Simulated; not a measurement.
Start of a relaxation of Mg3ZnO4:

```cif
data_structure
_symmetry_space_group_name_H-M 'P-43m'
_symmetry_Int_Tables_number 215
_cell_length_a 4.6709
_cell_length_b 4.6709
_cell_length_c 4.6709
_cell_angle_alpha 90.000
_cell_angle_beta 90.000
_cell_angle_gamma 90.000
_cell_volume 101.90
loop_
_atom_site_label
_atom_site_type_symbol
_atom_site_symmetry_multiplicity
_atom_site_Wyckoff_symbol
_atom_site_fract_x
_atom_site_fract_y
_atom_site_fract_z
_atom_site_occupancy
Mg1 Mg 3 d 0.50000 0.00000 0.00000 1
Zn1 Zn 1 b 0.50000 0.50000 0.50000 1
O1 O 4 e 0.75000 0.25000 0.75000 1
```

Computed with an electronic-structure code, DFT PBE, scalar-relativistic, plane waves, PAW. Cutoff 420 eV, Gaussian smearing, Γ-centred meshes. Cell and atoms relax first on a coarse mesh and then on a converged one. In between, the cell is made exact in the group found at 0.06 Å. The steps can't lower the symmetry of their start. No spin polarisation.

A guess keeps its type if space group and coordination stay and the shape of the cell changes little (axis ratios within about 15 %, angles within 6°); the volume may change.

**Question.** Does it keep its structure type, or change into something else?

**Answer.** It keeps its type. The symmetry stays P-43m (No. 215). The volume per atom shrinks by 3.9 %, from 12.7 to 12.2 Å³. The shortest distance goes from 2.02 Å (Mg–O and Zn–O) to 1.99 Å (Mg–O). Counting neighbours within 15 % of an atom's shortest distance, the start has Mg 4, O 4, Zn 4 and the end Mg 4, O 4, Zn 4.

The last run used a 6×6×6 mesh for its 8-atom cell and Gaussian smearing of 0.02 eV. Symmetry constrained the relaxation, so the result can be a saddle point.

Wall times with 8 atoms in the input, where recorded: PBE single point, 7.3 s; PBE cell relaxation (2 runs), 31 to 34 s each. They ran on one thread of Intel Xeon at 2.5 GHz (Skylake/Cascade Lake). Launch command: `dft run input.yaml --threads 1 --pin off --max-ram 2560MiB --backend cpu --events-out ev --progress --plain --runs-dir out`. This isn't a like-for-like benchmark. The hosts were shared, so the times are rough. The program was a development build.
